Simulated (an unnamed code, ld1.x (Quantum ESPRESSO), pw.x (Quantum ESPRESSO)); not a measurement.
## pw.x on sc Cl: one setting changed

Potential: ultrasoft, ld1.x (Quantum ESPRESSO) 7.5, LDA (PW92); core [Ne], reference 3s2 3p5; waves: 3s (bound): rcut 0.95, rcutus 1.15 bohr; 3s channel at 0.05 Ry: rcut 0.95, rcutus 1.15 bohr; 3p (bound): rcut 1.30, rcutus 1.60 bohr; 3p channel at 2 Ry: rcut 1.30, rcutus 1.60 bohr; 3d channel at 0.35 Ry: rcut 1.30, rcutus 1.55 bohr; local part: all-electron potential smoothed inside 1.05 bohr (lloc = -1); core correction: a·sin(br)/r model core, default radius (core density twice the valence density); augmentation: PSQ, radius 0.85 bohr.

The reference run (k-mesh 12³, cutoffs 70/840 Ry, Fermi–Dirac 0.01 Ry, mixing_beta 0.4, conv_thr 1e-9, no spin) gives -0.06 GPa at 20.858 Å³/atom, where all-electron LAPW gives -0.07 GPa. This run, with its own iteration cap, changes degauss to 0, a wrong or extreme entry chosen on purpose.

```
&control
  calculation='scf', prefix='x', pseudo_dir='./', outdir='./tmp', tstress=.true., disk_io='none'
/
&system
  ibrav=0, nat=1, ntyp=1, ecutwfc=70, ecutrho=840, nbnd=11,
  occupations='smearing', smearing='fd', degauss=0
/
&electrons
  conv_thr=1e-09, mixing_beta=0.4, electron_maxstep=70
/
ATOMIC_SPECIES
Cl 1.0 Cl.UPF
CELL_PARAMETERS angstrom
  2.75269158 0.00000000 0.00000000
  0.00000000 2.75269158 0.00000000
  0.00000000 0.00000000 2.75269158
ATOMIC_POSITIONS crystal
Cl 0.0000 0.0000 0.0000
K_POINTS automatic
12 12 12 0 0 0
```

```bash
pw.x < Cl.scf.in > Cl.scf.out
```

**Question.** How does the run end?

**Answer.** It stops with "set_occupations: smearing requires a value for gaussian broadening (degauss)".

```
Error in routine  set_occupations (1):
      smearing requires a value for gaussian broadening (degauss)
```

One of the runs behind this took 1.4 s (wall time) on one thread of Arm Neoverse V1. The host was shared with other jobs, which can slow a run.
